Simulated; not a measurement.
# ZnS (F-43m) under biaxial strain in the (111) plane

Aim: how do the optical modes of ZnS (F-43m) shift and split under this strain?

Program: an electronic-structure code. Level of theory: DFT LDA, scalar-relativistic, plane waves, PAW; PAW set soft_1. Results are calculated unless marked as measured.

The database entry behind the starting cell differs from later determinations by our own check (about 0.1 % short), so it need not match the best structure at ambient conditions.

## (1) The starting structure

It takes space group F-43m (No. 216, cubic). Conventional cell: a = 5.404 Å, b = 5.404 Å, c = 5.404 Å, α = 90.00°, β = 90.00°, γ = 90.00°. Nearest to S lie 4 Zn at 2.34 Å. Nearest to Zn lie 4 S at 2.34 Å. Farther neighbours and most contacts between anions are not listed.

## (2) Relaxation

Harmonic phonons are second derivatives at a point where the forces vanish, and they are wanted at zero stress, so atoms and cell are relaxed first.

The input, input.yaml:

```yaml
crystal:
  lattice:
    - [0.0, 2.702, 2.702]
    - [2.702, 0.0, 2.702]
    - [2.702, 2.702, 0.0]
  atoms:
    - { symbol: S, position: [0.0, 0.0, 0.0] }
    - { symbol: Zn, position: [0.75, 0.75, 0.75] }
kpoints:
  mp_grid: { grid: [10, 10, 10] }
hamiltonian:
  xc: lda
  pseudopotentials: { kind: paw, paw: { folder: soft_1 }, xc_functional: pbe }
scf:
  occupations: { method: gaussian, width: 0.02 }
output:
  forces: true
  stress: true
  eigenvalues: true
  write_density: true
  write_potential: true
  elf: true
  volumetric_format: npy
relax:
  adjacent_minimum: "off"
  f_tol: 0.005
  max_steps: 80
  cell: { stress_tol: 0.05 }
```

Command:

```bash
$ dft run input.yaml --threads 4 --pin off --max-ram 10240MiB --backend cpu --events-out ev --progress --plain --runs-dir out
```

Numbers of over 12 decimals in the logs are rounded to 6 here.

The log of the run:

```text
Engine: dft, aarch64-unknown-linux-gnu
Pseudopotentials: kind: paw
Pseudopotential: S, paw, valence charge 6, recommended cutoff 420 eV (normal), soft_1/S.paw
Pseudopotential: Zn, paw, valence charge 12, recommended cutoff 420 eV (normal), soft_1/Zn.paw
Functional definition: SPW92
  exchange = slater_x
  correlation = pw_c
Crystal: 2 atoms, lattice volume = 39.454 Å³
Basis set: ecut = 420 eV, 749 PW (Γ)
Bands: 13, of which v1, the nominal top of the filled ones, is band 9 counted from 1 (8 counted from 0)
Symmetry: 24 space group operations
Space group: F-43m (ITA 216), of the structure as read, at distance tolerance 3.4e-5 Å
k-points: 47 of 1000 (time reversal used)
Non-local potential: S, projectors of the file, l = 0: 2, l = 1: 2, l = 2: 1
Non-local potential: Zn, projectors of the file, l = 0: 2, l = 1: 2, l = 2: 3, l = 3: 1
PAW form: soft (Blöchl's): semilocal exchange-correlation on the pseudo side does not see the compensation charge
PAW frozen core: S, regenerated for the run's functional, and the local potential with it (the file was generated under x = pbe(κ = 0.804, μ = 0.219515), c = pbe(β = 0.066725))
PAW frozen core: Zn, regenerated for the run's functional, and the local potential with it (the file was generated under x = pbe(κ = 0.804, μ = 0.219515), c = pbe(β = 0.066725))
PAW one-centre angular grid: S, 110 points (default); XC on 64 Gauss nodes
PAW one-centre angular grid: Zn, 590 points (default); XC on 64 Gauss nodes
Initial density: superposition of atomic densities (chi_scale 0.1, normalization cell, long waves kept (reshape's long-wave potential 0.00 eV rms))
Initial wavefunctions: pseudopotential atomic-orbital guess
Functional: x = slater, c = lda
SCF iter   1: F=—  HF=-4117.509465 eV  |F-HF|=—  |Δ(HF+E_count)|=         —  Δρ=3.81e-2  dr2=3.36e-1  ethr=3.10e-3  ⟨swp⟩=6.5  Hψ=4482  notcnv=0
preconditioner: auto → none  [insulator: Δε(μ)=2.092 eV  Ē_g=12.511 eV  σ=0.020 eV  W_gap=1.00  n_scr=14 (ndim 8)  ℏωp=25.1 eV  f_vac=0.000  D(μ)=0.00/eV (n_scr^D=0)  ε∞_Penn≈5.0]
SCF iter   2: F=—  HF=-4117.425619 eV  |F-HF|=—  |Δ(HF+E_count)|=   8.38e-2  Δρ=1.42e-2  dr2=4.22e-2  ethr=1.87e-3  ⟨swp⟩=2.0  Hψ=1551  notcnv=0
SCF iter   3: F=—  HF=-4117.412497 eV  |F-HF|=—  |Δ(HF+E_count)|=   1.31e-2  Δρ=9.45e-3  dr2=1.72e-2  ethr=2.34e-4  ⟨swp⟩=2.0  Hψ=1185  notcnv=0
SCF iter   4: F=—  HF=-4117.408094 eV  |F-HF|=—  |Δ(HF+E_count)|=   4.40e-3  Δρ=2.09e-3  dr2=1.20e-3  ethr=9.58e-5  ⟨swp⟩=2.0  Hψ=1542  notcnv=0
SCF iter   5: F=—  HF=-4117.407970 eV  |F-HF|=—  |Δ(HF+E_count)|=   1.24e-4  Δρ=6.15e-4  dr2=8.33e-5  ethr=6.67e-6  ⟨swp⟩=2.4  Hψ=1074  notcnv=0
SCF iter   6: F=—  HF=-4117.407989 eV  |F-HF|=—  |Δ(HF+E_count)|=   1.82e-5  Δρ=9.31e-5  dr2=1.46e-6  ethr=4.63e-7  ⟨swp⟩=2.3  Hψ=1016  notcnv=0
SCF iter   7: F=-4117.407988 eV  HF=-4117.407988 eV  |F-HF|=1.40e-8  |Δ(HF+E_count)|=   1.21e-7  Δρ=8.63e-6  dr2=2.01e-8  ethr=5.56e-10  ⟨swp⟩=9.0  Hψ=5242  notcnv=0
SCF 1 converged in 7 iterations: F = -4117.407988 eV  dr2 = 2.01e-8
  greatest PAW one-centre occupation: 0.984 electrons in one spin orbital (limit 2), on the Zn atom at site 1 (counted from 0), in its partial waves of l = 2
relax step   1: F+E_penalty+E_count = -4117.40798838 eV  Δ(F+E_penalty+E_count) = +0.000e0 eV  max|allowed force component| = 2.035e-16 eV/Å  Δτ_max = 0.0000 Å  P = -4.555 GPa  Ω = 39.454 Å³  (7 SCF iters, dr2 threshold 1.00e-7 eV, accepted)
Crystal: 2 atoms, lattice volume = 38.079 Å³
Basis set: ecut = 420 eV, 725 PW (Γ)
Initial density: handed on by an earlier stage of this run
Initial wavefunctions: those handed on with the density
iter 1 solved again at ethr=6.43e-6 eV; its pass at ethr=3.10e-3 eV (dr2=1.16e-3 eV) is discarded
SCF iter   1: F=—  HF=-4117.437456 eV  |F-HF|=—  |Δ(HF+E_count)|=         —  Δρ=1.64e-3  dr2=1.12e-3  ethr=6.43e-6  ⟨swp⟩=2.0  Hψ=5284  notcnv=0
preconditioner: auto → none  [insulator: Δε(μ)=2.018 eV  Ē_g=12.301 eV  σ=0.020 eV  W_gap=1.00  n_scr=14 (ndim 8)  ℏωp=25.5 eV  f_vac=0.010  D(μ)=0.00/eV (n_scr^D=0)  ε∞_Penn≈5.3]
SCF iter   2: F=—  HF=-4117.437125 eV  |F-HF|=—  |Δ(HF+E_count)|=   3.31e-4  Δρ=6.39e-4  dr2=1.67e-4  ethr=6.21e-6  ⟨swp⟩=2.7  Hψ=1170  notcnv=0
SCF iter   3: F=—  HF=-4117.437091 eV  |F-HF|=—  |Δ(HF+E_count)|=   3.44e-5  Δρ=4.96e-4  dr2=4.81e-5  ethr=9.30e-7  ⟨swp⟩=2.0  Hψ=987  notcnv=0
SCF iter   4: F=—  HF=-4117.437075 eV  |F-HF|=—  |Δ(HF+E_count)|=   1.59e-5  Δρ=8.23e-5  dr2=1.80e-6  ethr=2.67e-7  ⟨swp⟩=2.1  Hψ=917  notcnv=0
SCF iter   5: F=-4117.437075 eV  HF=-4117.437075 eV  |F-HF|=2.13e-8  |Δ(HF+E_count)|=   3.30e-7  Δρ=2.27e-5  dr2=8.19e-8  ethr=1.11e-9  ⟨swp⟩=7.8  Hψ=4495  notcnv=0
SCF 2 converged in 5 iterations: F = -4117.437075 eV  dr2 = 8.19e-8
  greatest PAW one-centre occupation: 0.983 electrons in one spin orbital (limit 2), on the Zn atom at site 1 (counted from 0), in its partial waves of l = 2
relax step   2: F+E_penalty+E_count = -4117.43707470 eV  Δ(F+E_penalty+E_count) = -2.909e-2 eV  max|allowed force component| = 6.939e-17 eV/Å  Δτ_max = 0.0000 Å  P = -2.026 GPa  Ω = 38.079 Å³  energy of the carried Pulay correction = +4.901e-4 eV  (5 SCF iters, dr2 threshold 2.00e-7 eV, accepted)
Crystal: 2 atoms, lattice volume = 37.045 Å³
iter 1 solved again at ethr=4.54e-6 eV; its pass at ethr=3.10e-3 eV (dr2=8.18e-4 eV) is discarded
SCF iter   1: F=—  HF=-4117.443652 eV  |F-HF|=—  |Δ(HF+E_count)|=         —  Δρ=1.40e-3  dr2=7.64e-4  ethr=4.54e-6  ⟨swp⟩=2.0  Hψ=5318  notcnv=0
preconditioner: auto → none  [insulator: Δε(μ)=2.139 eV  Ē_g=12.442 eV  σ=0.020 eV  W_gap=1.00  n_scr=14 (ndim 8)  ℏωp=25.9 eV  f_vac=0.009  D(μ)=0.00/eV (n_scr^D=0)  ε∞_Penn≈5.3]
SCF iter   2: F=—  HF=-4117.443431 eV  |F-HF|=—  |Δ(HF+E_count)|=   2.21e-4  Δρ=5.64e-4  dr2=1.19e-4  ethr=4.24e-6  ⟨swp⟩=2.5  Hψ=1145  notcnv=0
SCF iter   3: F=—  HF=-4117.443408 eV  |F-HF|=—  |Δ(HF+E_count)|=   2.39e-5  Δρ=4.11e-4  dr2=3.20e-5  ethr=6.60e-7  ⟨swp⟩=2.0  Hψ=987  notcnv=0
SCF iter   4: F=—  HF=-4117.443397 eV  |F-HF|=—  |Δ(HF+E_count)|=   1.03e-5  Δρ=7.12e-5  dr2=1.32e-6  ethr=1.78e-7  ⟨swp⟩=2.1  Hψ=905  notcnv=0
SCF iter   5: F=-4117.443397 eV  HF=-4117.443397 eV  |F-HF|=2.07e-8  |Δ(HF+E_count)|=   1.55e-7  Δρ=1.87e-5  dr2=5.33e-8  ethr=1.11e-9  ⟨swp⟩=11.2  Hψ=5292  notcnv=0
SCF 3 converged in 5 iterations: F = -4117.443397 eV  dr2 = 5.33e-8
relax step   3: F+E_penalty+E_count = -4117.44339709 eV  Δ(F+E_penalty+E_count) = -6.322e-3 eV  max|allowed force component| = 4.163e-17 eV/Å  Δτ_max = 0.0000 Å  P = +0.243 GPa  Ω = 37.045 Å³  energy of the carried Pulay correction = +8.705e-4 eV  (5 SCF iters, dr2 threshold 2.00e-7 eV, accepted)
[...]
relax step   4: F+E_penalty+E_count = -4117.44343482 eV  Δ(F+E_penalty+E_count) = -3.773e-5 eV  max|allowed force component| = 7.286e-17 eV/Å  Δτ_max = 0.0000 Å  P = -0.011 GPa  Ω = 37.153 Å³  energy of the carried Pulay correction = +8.302e-4 eV  (4 SCF iters, dr2 threshold 1.48e-7 eV, accepted)
Initial wavefunctions: pseudopotential atomic-orbital guess (no wavefunctions were taken with the density)
iter 1 solved again at ethr=2.32e-7 eV; its pass at ethr=3.10e-3 eV (dr2=4.18e-5 eV) is discarded
SCF iter   1: F=—  HF=-4117.442610 eV  |F-HF|=—  |Δ(HF+E_count)|=         —  Δρ=1.22e-4  dr2=1.54e-6  ethr=2.32e-7  ⟨swp⟩=3.3  Hψ=6448  notcnv=0
preconditioner: auto → none  [insulator: Δε(μ)=2.119 eV  Ē_g=12.431 eV  σ=0.020 eV  W_gap=1.00  n_scr=14 (ndim 8)  ℏωp=25.8 eV  f_vac=0.014  D(μ)=0.00/eV (n_scr^D=0)  ε∞_Penn≈5.3]
SCF iter   2: F=—  HF=-4117.442610 eV  |F-HF|=—  |Δ(HF+E_count)|=   3.06e-8  Δρ=1.25e-4  dr2=2.39e-6  ethr=8.56e-9  ⟨swp⟩=2.0  Hψ=991  notcnv=0
SCF iter   3: F=—  HF=-4117.442612 eV  |F-HF|=—  |Δ(HF+E_count)|=   1.09e-6  Δρ=1.07e-4  dr2=2.46e-6  ethr=8.56e-9  ⟨swp⟩=2.0  Hψ=987  notcnv=0
SCF iter   4: F=—  HF=-4117.442610 eV  |F-HF|=—  |Δ(HF+E_count)|=   1.21e-6  Δρ=3.82e-6  dr2=2.62e-9  ethr=8.56e-9  ⟨swp⟩=2.0  Hψ=987  notcnv=0
SCF iter   5: F=—  HF=-4117.442610 eV  |F-HF|=—  |Δ(HF+E_count)|=  3.34e-10  Δρ=1.26e-6  dr2=1.74e-10  ethr=1.46e-11  ⟨swp⟩=2.0  Hψ=1035  notcnv=0
SCF iter   6: F=-4117.442610 eV  HF=-4117.442610 eV  |F-HF|=1.82e-12  |Δ(HF+E_count)|=  3.64e-11  Δρ=1.28e-7  dr2=1.79e-12  ethr=1.00e-12  ⟨swp⟩=6.6  Hψ=2934  notcnv=0
SCF 5 converged in 6 iterations: F = -4117.442610 eV  dr2 = 1.79e-12
relax step   5: F+E_penalty+E_count = -4117.44261035 eV  Δ(F+E_penalty+E_count) = +8.245e-4 eV  max|allowed force component| = 7.170e-17 eV/Å  Δτ_max = 0.0000 Å  P = -0.013 GPa  Ω = 37.153 Å³  stress off target by 1.30e-2 GPa  SCF on the basis re-selected at this cell (its energy is not comparable with the rows above)  (6 SCF iters)
basis re-selected at this cell: Δ(F+E_penalty+E_count) = +8.245e-4 eV, ΔP = -0.002 GPa vs the last step (what re-selecting the basis moved, of the pressure what is left beyond the Pulay correction that the steps carried, after the strain that the cell walked since its last selection, with what the two solves' SCF thresholds leave and, on support functions, any second-order correction that the steps lacked; it is no m [...]
SCF converged after 6 iterations
Free energy (F): -4117.442610 eV
Harris-Foulkes:  -4117.442610 eV  (|F-HF|=1.82e-12)
Internal energy: -4117.442610 eV  (E = F + TS)
E sigma→0 (E₀):  -4117.442610 eV
Fermi energy:    7.356606 eV
--- Per-component energies (eV) ---
  E_band       = 8.485703
  E_kinetic    = 255.847976
  E_local      = -2233.151891  (includes V_loc(G=0)·N_el)
  E_nonlocal   = 857.446237
  E_hartree    = 848.201187
  E_xc         = -166.838497
  E_vxc        = -135.718069  (∫ρ·V_xc dr)
  E_paw        = -2401.925804  (= ΣΔE_a)
  E_vpaw       = -432.340693  (= ΣTr[D̂ρ^β])
  E_aug_tail   = -0.000258  (compensation charges beyond the density's cutoff)
  E_ewald      = -1278.731900
  E_core_change = 1.710341  (= ΣΔE_core)
  E_smearing   = -0.000000  (= −TS)
  E_closure    = -0.000000  (closes the sum)
  Σ components = -4117.442610   (vs F -4117.442610, Δ=0.00e0)
--- Forces (eV/Å), atoms counted from 1 ---
  atom   1  S     -0.00000000     0.00000000     0.00000000
  atom   2  Zn     0.00000000    -0.00000000    -0.00000000
  max |Σ_I F_I| component: 1.73e-17 eV/Å
--- Stress (GPa, compression-positive) ---
       -0.012998      -0.000000      -0.000000
       -0.000000      -0.012998       0.000000
       -0.000000       0.000000      -0.012998
  P = ⅓ Tr σ = -0.0130 GPa (-0.130 kbar)
--- Band table (eV; the first three rows and the last of 47) ---
  k-point 0: bands = [... 5 lower, 0.1076, 6.2970, 6.2970, 6.2970, 8.4160, 12.4662, 12.4662, 12.4662]
  k-point 1: bands = [... 5 lower, 0.1059, 5.4422, 6.1863, 6.1863, 9.0502, 12.3935, 12.6515, 12.6515]
  k-point 2: bands = [... 5 lower, 0.1056, 3.9831, 5.9201, 5.9201, 9.6608, 12.7101, 13.0161, 13.0161]
  k-point 46: bands = [... 5 lower, 0.5599, 1.3271, 3.2442, 3.3322, 11.3858, 12.0512, 14.5971, 14.6987]
--- Relaxed structure (4 steps of the walk, 4 accepted, 1 SCFs on fresh bases) ---
  F+E_penalty+E_count = -4117.44261035 eV   max|allowed force component| = 7.170e-17 eV/Å   (the final SCF, on the basis selected at the relaxed cell)
  cell:  # Å, volume = 37.1531 Å³
    - [0, 2.648429, 2.648429]
    - [2.648429, 0, 2.648429]
    - [2.648429, 2.648429, 0]
  atoms:
    - { symbol: S, position: [0, 0, 0] }
    - { symbol: Zn, position: [0.750000, 0.750000, 0.750000] }
```

Elapsed: 3.9 s, on 4 threads of Arm Neoverse V2, shared host; peak memory 0.34 GiB; 14 s of CPU time.

Relaxation path:

| step | energy less that of the first step (eV) | largest force component (eV/Å) | pressure (GPa) | volume (Å³) |
| --- | --- | --- | --- | --- |
| 1 | 0.0000 | 0.0000 | -4.55 | 39.45 |
| 2 | -0.0291 | 0.0000 | -2.03 | 38.08 |
| 3 | -0.0354 | 0.0000 | 0.24 | 37.04 |
| 4 | -0.0354 | 0.0000 | -0.01 | 37.15 |
| 5* | -0.0346 | 0.0000 | -0.01 | 37.15 |

Relaxation steps marked * repeat the geometry before them on a plane-wave basis chosen anew for their cell, so energy and pressure can jump there.

The run keeps the 24 symmetry operations that it works with, so distortions that break them were not tested.

| conventional cell, symmetrised | before | after | change |
| --- | --- | --- | --- |
| a (Å) | 5.404 | 5.297 | -2.0 % |
| b (Å) | 5.404 | 5.297 | -2.0 % |
| c (Å) | 5.404 | 5.297 | -2.0 % |
| volume (Å³/atom) | 19.73 | 18.58 | -5.8 % |

Final coordinates:

```cif
data_structure
_symmetry_space_group_name_H-M 'P 1'
_symmetry_Int_Tables_number 1
_cell_length_a 3.7454
_cell_length_b 3.7454
_cell_length_c 3.7454
_cell_angle_alpha 60.000
_cell_angle_beta 60.000
_cell_angle_gamma 60.000
_cell_volume 37.15
loop_
_atom_site_label
_atom_site_type_symbol
_atom_site_fract_x
_atom_site_fract_y
_atom_site_fract_z
_atom_site_occupancy
S1 S 0.00000 0.00000 0.00000 1
Zn2 Zn 0.75000 0.75000 0.75000 1
```

Numbers from this step:

* pressure: -0.01300 GPa
* gap on the k-mesh: 2.119 eV
* volume per atom: 18.58 Å³

Electrostatic potential energy in the ac plane of a cell with a along [110], b along [-110] and c along [001] of the cube at fractional y = 0.000, with atoms of S and Zn within 0.2 Å of it. With pseudopotentials it is smooth inside the atoms' cores, unlike the true potential.

Values in eV, 8 rows by 16 columns, each cell a mean:
```
-31 -16   6  10  11   9  -5 -30 -31 -16   6  10  11   9  -5 -30
  3   7  10  11  11  11   9   5   3   7  10  11  11  11   9   5
 11  11  11  11  11  11  11  11  11  11  11  11  11  11  11  11
 11  11  11  10  10  10  11  11  11  11  11  10  10  10  11  11
 11  10   6  -5  -7   3   9  11  11  10   6  -5  -7   3   9  11
 10   8 -14 -46 -50 -28   4   9  10   8 -14 -46 -50 -28   4   9
 -5   2  -9 -39 -44 -21   2  -3  -5   2  -9 -39 -44 -21   2  -3
-32 -22   3   3   2   5 -10 -33 -32 -22   3   3   2   5 -10 -33
```
Columns run along a (7.5 Å; values clipped at the 3rd and 97th percentile), rows up along c (5.3 Å), edges of the conventional cell, whose origin can differ from the input's. Atoms in or near the plane, at fractional coordinates: S at (0.50, 0.00), S at (0.00, 0.00), Zn at (0.75, 0.25), Zn at (0.25, 0.25).

Valence density in the ac plane of a cell with a along [110], b along [-110] and c along [001] of the cube at fractional y = 0.000, with atoms of S and Zn within 0.2 Å of it. It is the smooth field of the valence electrons, not physical close to the nuclei.

Ten steps, logarithmic in the rise over the least value, from '_' (0 e/Å³) to '@' (34 e/Å³), each cell a mean:
```
::::::..______..::::::::::..________..::::
::::..__________..::::::::..________..::::
....______________........____________....
__________________________________________
__________________________________________
__________________________________________
__________________________________________
________......________________....________
______..::--::..____________::----::______
____..::**%%**::..________..==%%%%==..____
......--##@@##--..........::++@@@@++::....
::::..::==**==::..::::::::::--****--::::::
::--::....::....::--::--::::..::::..::::--
..::::..______..::::..::--::..____..::--::
```
Columns run along a (7.5 Å), rows up along c (5.3 Å), edges of the conventional cell, whose origin can differ from the input's. Atoms in or near the plane, at fractional coordinates: S at (0.50, 0.00), S at (0.00, 0.00), Zn at (0.75, 0.25), Zn at (0.25, 0.25).

ELF in the ac plane of a cell with a along [110], b along [-110] and c along [001] of the cube at fractional y = 0.000, with atoms of S and Zn within 0.2 Å of it. It is the smooth field of the valence electrons, not physical close to the nuclei.

Ten even steps from '_' (0.00) to '@' (0.85), each cell a mean:
```
::**@@##::..--##@@**::--%%%%++....++%%%%--
%%@@%%++..__..++%%@@%%%%%%##--____--##%%%%
%%%%++::______::++%%%%%%##==..____..==##%%
++==::__________::==++==--..________..--==
....______________......________________..
__________________________________________
______..........____________........______
____..............________............____
__..................____................__
::::::..______..::::::::::..________..::::
##++::..______..--++##**==::________::==**
@@@@**::______::**@@@@@@%%--..____..--%%@@
**@@@@==::..::++@@@@**##@@##::....--##@@##
__**@@##--..--##@@++__::%%@@++::::++@@%%::
```
Columns run along a (7.5 Å), rows up along c (5.3 Å), edges of the conventional cell, whose origin can differ from the input's. Atoms in or near the plane, at fractional coordinates: S at (0.50, 0.00), S at (0.00, 0.00), Zn at (0.75, 0.25), Zn at (0.25, 0.25).

In this step the volume went from 19.73 to 18.58 Å³/atom.

## (3) Tight relaxation

Phonons need small forces and stress, so the relaxation is finished with tight tolerances on 12×12×12 k points.

The input, input.yaml:

```yaml
crystal:
  lattice:
    - [0.0, 2.6484291589, 2.6484291589]
    - [2.6484291589, 0.0, 2.6484291589]
    - [2.6484291589, 2.6484291589, 0.0]
  atoms:
    - { symbol: S, position: [0.0, 0.0, 0.0] }
    - { symbol: Zn, position: [0.75, 0.75, 0.75] }
kpoints:
  mp_grid: { grid: [12, 12, 12] }
hamiltonian:
  xc: lda
  pseudopotentials: { kind: paw, paw: { folder: soft_1 }, xc_functional: pbe }
scf:
  occupations: { method: fixed }
output:
  forces: true
  stress: true
  eigenvalues: true
relax:
  adjacent_minimum: "off"
  f_tol: 0.001
  max_steps: 60
  cell: { stress_tol: 0.01 }
```

The log of the run:

```text
[...]
Crystal: 2 atoms, lattice volume = 37.153 Å³
Basis set: ecut = 420 eV, 725 PW (Γ)
Bands: 13, of which v1, the nominal top of the filled ones, is band 9 counted from 1 (8 counted from 0)
Symmetry: 24 space group operations
[...]
k-points: 72 of 1728 (time reversal used)
[...]
k-point 71: bands = [... 5 lower, 0.5833, 1.3201, 3.1883, 3.2863, 11.8024, 12.4468, 14.0808, 14.2587]
--- Relaxed structure (2 steps of the walk, 2 accepted, 1 SCFs on fresh bases) ---
[...]
cell:  # Å, volume = 37.1501 Å³
    - [0, 2.648358, 2.648358]
    - [2.648358, 0, 2.648358]
    - [2.648358, 2.648358, 0]
  atoms:
    - { symbol: S, position: [0, 0, 0] }
    - { symbol: Zn, position: [0.75, 0.75, 0.75] }
[key lines of the parts left out:]
SCF converged after 6 iterations
Free energy (F): -4117.442650 eV
Fermi energy:    6.298101 eV
P = ⅓ Tr σ = -0.0059 GPa (-0.059 kbar)
```

It took 3.2 s on 4 threads; peak memory 0.35 GiB; 12 s of CPU time.

Little changed from the start: no atom moved by 0.005 Å and no cell edge by 0.1 %.

Numbers from this step:

| Property | Result |
| --- | --- |
| pressure | -0.005863 GPa |

The forces vanish by symmetry and the pressure is -0.006 GPa, within the tolerances set. The cell now holds 18.58 Å³/atom.

(Continued in part 2 of 3.)

[Logs are printed without paths, hosts, clocks, repeated set-up lines and the standing remarks that a program may print on its own settings, such as how far it seeks lower states.]

[Hosts, paths, dates, database ids (printed as entryN), source tags and the programs' standing remarks are cut or masked in the printed files.]
